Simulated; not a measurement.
# LiF: the cell at several levels of theory

The task here is to estimate one member of a computed series from the others.

The runs shown are made with an electronic-structure code. PAW datasets, plane waves, zero pressure. Note: simulated data, non-magnetic, for a generated structure that need not be the stable one.

### The cell

In-plane lattice: a = 2.575 Å, b = 2.575 Å, γ = 120.0°; thickness between the outer nuclei 0.40 Å. Near Li stand 3 F at 1.54 Å; near F stand 3 Li at 1.54 Å.

Structure file:

```xyz
2
Lattice="2.5749 0.0000 0.0000 -1.2875 2.2299 0.0000 0.0000 0.0000 16.0000" Properties=species:S:1:pos:R:3 pbc="T T F"
Li    0.0000    1.4866    8.0000
F     1.2875    0.7433    8.4000
```
Two periodic directions, a and b.

Set-up of the first run:

Contents of input.yaml:

```yaml
crystal:
  lattice:
    - [2.5749048356, 0.0, 0.0]
    - [-1.2874524178, 2.229933, 0.0]
    - [0.0, 0.0, 16.0]
  atoms:
    - { symbol: Li, position: [0.3333333333, 0.6666666667, 0.5] }
    - { symbol: F, position: [0.6666666667, 0.3333333333, 0.525] }
  periodic: [true, true, false]
kpoints:
  mp_grid: { grid: [12, 12, 1] }
hamiltonian:
  xc: pbe
scf:
  occupations: { method: fermi_dirac, width: 0.02 }
relax:
  f_tol: 0.005
  cell: {}
```

Among the steps run: Relaxation with PBE; Relaxing with r2SCAN; Relaxing with PBEsol; Relaxing with LDA; HSE06: cell and atoms.

One table of the session follows, with a row left open; its other results are not shown here.

It belongs to the step «The cells side by side». 

```
 level  a (Å)  area (Å²/atom)
   PBE  3.118           4.210
r2SCAN  3.086           4.124
PBEsol      ?               ?
   LDA  3.032           3.982
 HSE06  3.086           4.124
```

Q: Estimate the row for PBEsol from the others.

**Answer.** a (Å): 3.097; area (Å²/atom): 4.153. In the column «a (Å)» it lies between HSE06 (3.086) and PBE (3.118).

The area runs from LDA (least) to PBE (most), a spread of 5.7 %, or 2.8 % in length if all axes shared it alike. The meshes differ: PBE 12×12×1, r2SCAN 12×12×1, PBEsol 12×12×1, LDA 12×12×1, HSE06 6×6×1.

Limits of these values: Warnings in the runs' records: band table not solved further, slab cell height set.

Wall time of the runs with 2 atoms in the input: r2SCAN relaxation, 7.5 s; PBEsol relaxation, 8.4 s; LDA relaxation, 12 s; PBE relaxation, 20 s; HSE06 relaxation, 24 s. They ran on one NVIDIA H100 GPU, with 2 threads of AMD EPYC 7R13 (Zen 3). The times give a sense of scale, and aren't a controlled comparison. The hosts were shared with other jobs. The program was a development build.
